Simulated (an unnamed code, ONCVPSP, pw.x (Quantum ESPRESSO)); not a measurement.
**phosphorus: does the ONCV potential hold in the solid?**

ONCVPSP 4.0.1 input, shortened (lines: element, Z, core and valence counts, functional; n l f; lmax; l rc ep ncon nbas qcut; lloc lpopt rc5 dvloc0; l nproj debl; icmod fcfact rcfact), PBE, scalar-relativistic:

```
  P 15.00    3    2        4      upf
    1    0    2.00
    2    0    2.00
    2    1    6.00
    3    0    2.00
    3    1    3.00
    2
    0    1.35    0.00    4    7    4.20
    1    1.95    0.00    5    9    4.00
    2    2.10    0.16    4    7    4.60
    4    5    1.20   -1.00
    0    2    0.90
    1    1    1.20
    2    2    3.90
    3    5.50    1.45
```

Atomic tests: cutoffs needed: 10 Ha and 34 Ha (the cutoffs (Ha) at which the residual kinetic energy of the hardest occupied pseudo-wave falls to 1 and 0.1 mHa per electron) The cutoffs count occupied waves only; projector 2 of the d channel, the hardest unoccupied one, needs 49 Ha at the loose tolerance.; ghost test: no bound ghost flagged; GHOST(+) flagged for s at 88.6 eV; largest excitation error: +25 meV (all-electron minus pseudo) for 3s2 3p0, out of 4 test configurations.

Crystal test: sc P in pw.x 7.5, no spin, 13³ k-points, Fermi–Dirac smearing 0.01 Ry, cutoffs 80/320 Ry. The reference is all-electron LAPW (unnamed code) with the same functional, mesh and smearing; V0 and B0 come from Birch–Murnaghan fits to the pressures at five volumes. Errors are pseudo minus all-electron; Δ is the rms difference of the E(V) curves that follow from these fits, minima aligned, over ±6 % about the mean V0. Mesh and smearing are coarse, so the numbers serve the comparison and aren't converged zero-temperature values; the lattice is a test structure that the element need not adopt.

All-electron: a0 = 2.447 Å (V0 = 14.66 Å³/atom), B0 = 113.3 GPa.

Question: How far does the potential miss the all-electron equation of state?

Answer: mean pressure error (GPa): -1.32; a0 (Å): 2.438; a0 error (%): -0.38; B0 error (%): +2.0; Δ (meV/atom): 4.2.

```tsv
V (Å³/atom)	P all-electron (GPa)	P pseudo (GPa)
13.890	7.01	5.44
14.255	3.42	1.99
14.621	0.27	-1.03
14.987	-2.41	-3.60
15.352	-4.62	-5.71
```

Question: At the middle volume, how do free energy and pressure move when the wave cutoff is lowered (ecutrho kept at four times it)?

Answer:

```tsv
cutoff (Ry)	shift of F (meV/atom)	shift of P (GPa)
36	+22.3	-0.30
48	+10.5	+0.11
64	+5.5	-0.11
```

Input at the middle volume:

```
&control
  calculation='scf', prefix='x', pseudo_dir='./', outdir='./tmp', tstress=.true., disk_io='low'
/
&system
  ibrav=0, nat=1, ntyp=1, ecutwfc=80, ecutrho=320, nbnd=9,
  occupations='smearing', smearing='fd', degauss=0.01
/
&electrons
  conv_thr=1e-09, mixing_beta=0.4, electron_maxstep=70
/
ATOMIC_SPECIES
P 1.0 P.UPF
CELL_PARAMETERS angstrom
  2.44526365 0.00000000 0.00000000
  0.00000000 2.44526365 0.00000000
  0.00000000 0.00000000 2.44526365
ATOMIC_POSITIONS crystal
P 0.0000 0.0000 0.0000
K_POINTS automatic
13 13 13 0 0 0
```

```bash
pw.x < P.scf.in > P.scf.out
```

Lines of the output:

```
Message from routine setup:
     using ibrav=0 with symmetry is DISCOURAGED, use correct ibrav instead
     lattice parameter (alat)  =       4.6209  a.u.
     unit-cell volume          =      98.6674 (a.u.)^3
     number of electrons       =         5.00
     number of Kohn-Sham states=            9
     kinetic-energy cutoff     =      80.0000  Ry
     charge density cutoff     =     320.0000  Ry
     scf convergence threshold =      1.0E-09
     Exchange-correlation= PBE
     number of k points=    84  Fermi-Dirac smearing, width (Ry)=  0.0100
     iteration #  1     ecut=    80.00 Ry     beta= 0.40
     total energy              =     -14.76616642 Ry
     estimated scf accuracy    <       0.00543331 Ry
     iteration #  2     ecut=    80.00 Ry     beta= 0.40
     total energy              =     -14.76627729 Ry
     estimated scf accuracy    <       0.00197539 Ry
     iteration #  3     ecut=    80.00 Ry     beta= 0.40
     total energy              =     -14.76629335 Ry
     estimated scf accuracy    <       0.00000144 Ry
     iteration #  4     ecut=    80.00 Ry     beta= 0.40
     total energy              =     -14.76629455 Ry
     estimated scf accuracy    <       0.00000005 Ry
     iteration #  5     ecut=    80.00 Ry     beta= 0.40
     total energy              =     -14.76629457 Ry
     estimated scf accuracy    <          4.4E-09 Ry
     iteration #  6     ecut=    80.00 Ry     beta= 0.40
     total energy              =     -14.76629457 Ry
     estimated scf accuracy    <          1.4E-09 Ry
     iteration #  7     ecut=    80.00 Ry     beta= 0.40
     the Fermi energy is    11.0149 ev
!    total energy              =     -14.76629457 Ry
     estimated scf accuracy    <          6.2E-12 Ry
     smearing contrib. (-TS)   =      -0.00128878 Ry
     The total energy is F=E-TS. E is the sum of the following terms:
     one-electron contribution =       5.41070817 Ry
     hartree contribution      =       0.42153279 Ry
     xc contribution           =      -5.24682466 Ry
     ewald contribution        =     -15.35042210 Ry
     convergence has been achieved in   7 iterations
          total   stress  (Ry/bohr**3)                   (kbar)     P=      -10.35
```

The run at the middle volume (84 k-points, 7 iterations) took about 18 s on one core of a shared host (Intel(R) Xeon(R) Platinum 8259CL CPU @ 2.50GHz, 48 threads, 374 GiB, load 44).
